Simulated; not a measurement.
The system is TePd.

```xyz
2
Lattice="3.6311 0.0000 0.0000 0.0000 3.6311 0.0000 0.0000 0.0000 3.6311" Properties=species:S:1:pos:R:3 pbc="T T T"
Pd    0.0000    0.0000    0.0000
Te    1.8155    1.8155    1.8155
```

Measurements of this composition are mostly on another form, of space group No. 194.

| Property | Result |
| --- | --- |
| Program | unnamed code |
| Task | relaxation of cell and atoms |
| Functional | PBEsol |
| Dispersion | D3(BJ) |
| Potentials or basis | built-in PAW |
| Cutoff | 420 eV (not typed: the program's choice for these potentials) |
| k mesh | 7 × 7 × 7 |
| Occupations | fermi-dirac, width 0.05 eV |
| Spin | no spin polarisation |

At the start: volume 23.94 Å³/atom.

Question: Where does the relaxation end?

Answer: It ends after 6 steps and the volume is 18.76 Å³/atom (-21.6 %); space group Pm-3m (No. 221, to 0.05 Å).

The path:
```tsv
step	energy change (eV)	largest force (eV/Å)	volume (Å³)
1	0.0000	0.0000	47.88
2	-0.5883	0.0000	41.21
3	-0.6478	0.0000	35.19
4	-0.7163	0.0000	38.00
5	-0.7190	0.0000	37.53
6	-0.7165	0.0000	37.53
```

Final structure:
```xyz
2
Lattice="3.3480 0.0000 0.0000 0.0000 3.3480 0.0000 0.0000 0.0000 3.3480" Properties=species:S:1:pos:R:3 pbc="T T T"
Pd    0.0000    0.0000    0.0000
Te    1.6740    1.6740    1.6740
```

Caveat: the volume moved by over 15 %; the plane-wave basis is chosen anew once the cell has moved, so the energies of steps on either side of that aren't comparable; pairwise dispersion overbinds metals, which lowers pressure and volume; the PAW data sets come from PBE, with cores solved anew for the run's functional, which leaves a small shift of forces and pressure.

Timing: the PBEsol+D3(BJ) cell relaxation behind this (2 atoms in its input) needed 4.8 s on 2 threads of Arm Neoverse V2, with a peak memory of 0.32 GiB. The command was `dft run input.yaml --threads 2 --pin off --max-ram 5632MiB --backend cpu --events-out ev --progress --plain --runs-dir out`. The host was shared with other jobs. The program was a development build.
